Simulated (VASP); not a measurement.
Input of a VASP 6.6.1 run:

INCAR

```
SYSTEM = PtS
PREC = Accurate
ENCUT = 600
EDIFF = 1E-6
ISMEAR = -1
SIGMA = 0.03
LREAL = .False.
LASPH = .True.
NELM = 100
ALGO = Fast
ISIF = 3
LWAVE = .False.
LCHARG = .False.
GGA = PE
IBRION = 2
NSW = 100
EDIFFG = -0.005
```

The input KPOINTS:

```
regular mesh
0
Gamma
  12 12 12
  0 0 0
```

Contents of POSCAR:

```
PtS
1.0
    0.0000000000      2.7057155021      2.7057155021
    2.7057155021      0.0000000000      2.7057155021
    2.7057155021      2.7057155021      0.0000000000
Pt S
1 1
Direct
    0.0000000000      0.0000000000      0.0000000000
    0.2500000000      0.2500000000      0.2500000000
```

Potentials or basis: VASP PAW PBE potentials, release 64 (Pt, S).

Command:

```console
$ cat potpaw_PBE.64/Pt/POTCAR potpaw_PBE.64/S/POTCAR > POTCAR
$ mpirun -np 1 vasp_std > vasp.out
```

Q: What does it give for the band gap on the k mesh?

A: None (metal or under the smearing width).

Q: What does it give for the relaxed volume?

A: 19.83 Å³/atom.

Q: Estimate the space group after relaxing (to 0.05 Å).

A: F-43m (No. 216).

Q: Predict the relaxed cell.

A: a = 3.828 Å, b = 3.828 Å, c = 3.828 Å, α = 60.00°, β = 60.00°, γ = 60.00°.

Final structure:
```
CELL_PARAMETERS angstrom
0.00000 2.70675 2.70675
2.70675 0.00000 2.70675
2.70675 2.70675 0.00000
ATOMIC_POSITIONS crystal
Pt 0.00000 0.00000 0.00000
S 0.25000 0.25000 0.25000
```

The run has no spin-orbit coupling, so splittings on Pt are missing.

Timing: the PBE cell relaxation behind this (2 atoms in its input) took 34 s (wall time) on one MPI rank of Intel Xeon 6975P-C (Granite Rapids). The host was shared with other jobs, which can slow a run.
